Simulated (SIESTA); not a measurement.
TlS:

```xyz
2
Lattice="0.0000 3.0119 3.0119 3.0119 0.0000 3.0119 3.0119 3.0119 0.0000" Properties=species:S:1:pos:R:3 pbc="T T T"
Tl    0.0000    0.0000    0.0000
S     3.0119    3.0119    3.0119
```

The cell was built by a generator and needn't be a form met in nature.

```yaml
Program: SIESTA 5.4.2
Task: relaxation of cell and atoms
Functional: vdW-DF-cx
Potentials_or_basis: PseudoDojo 0.4 standard (PBE files)
Basis: DZP (energy shift 0.002 Ry; radii capped at 9.5 bohr)
Grid_cutoff: 500 Ry
Energy_shift: 0.002 Ry
k_mesh: 6 × 6 × 6
Occupations: fermi-dirac, width 0.05 eV
Spin: no spin polarisation
```

At the start: pressure -4.6 GPa; volume 27.32 Å³/atom.

How do energy, volume and symmetry change on relaxing?

Over 5 steps the energy falls by 51.4 meV/atom and the volume is 24.31 Å³/atom (-11.0 %); space group Fm-3m (No. 225, to 0.05 Å).

Step by step:
```
step  energy change (eV)  largest force (eV/Å)  pressure (GPa)  volume (Å³)
   1              0.0000                0.0000           -4.64        54.64
   2             -0.0493                0.0000           -3.64        52.77
   3             -0.0968                0.0000           -1.37        49.87
   4             -0.0919                0.0000            2.12        46.85
   5             -0.1028                0.0000           -0.07        48.62
```

Final structure:
```
Tl S
1.0
     0.00005    2.89689    2.89689
     2.89689    0.00005    2.89689
     2.89689    2.89689    0.00005
Tl S
1 1
Cartesian
  0.0000 0.0000 0.0000
  2.8969 2.8969 2.8969
```

Caveat: semicore shells carry a single zeta, which can move pressures by several GPa and volumes by a few percent; the potentials were made for another functional, which shifts forces and pressure; the basis of atomic orbitals isn't converged, which shifts pressures, moduli and gaps.

Time and hardware: the vdW-DF-cx cell relaxation behind this (2 atoms in its input) took 3 min of wall time on one thread of Arm Neoverse V1. Launch command: `siesta < TlS.fdf > TlS.out 2>&1`. The host was shared with other jobs, which can slow a run.
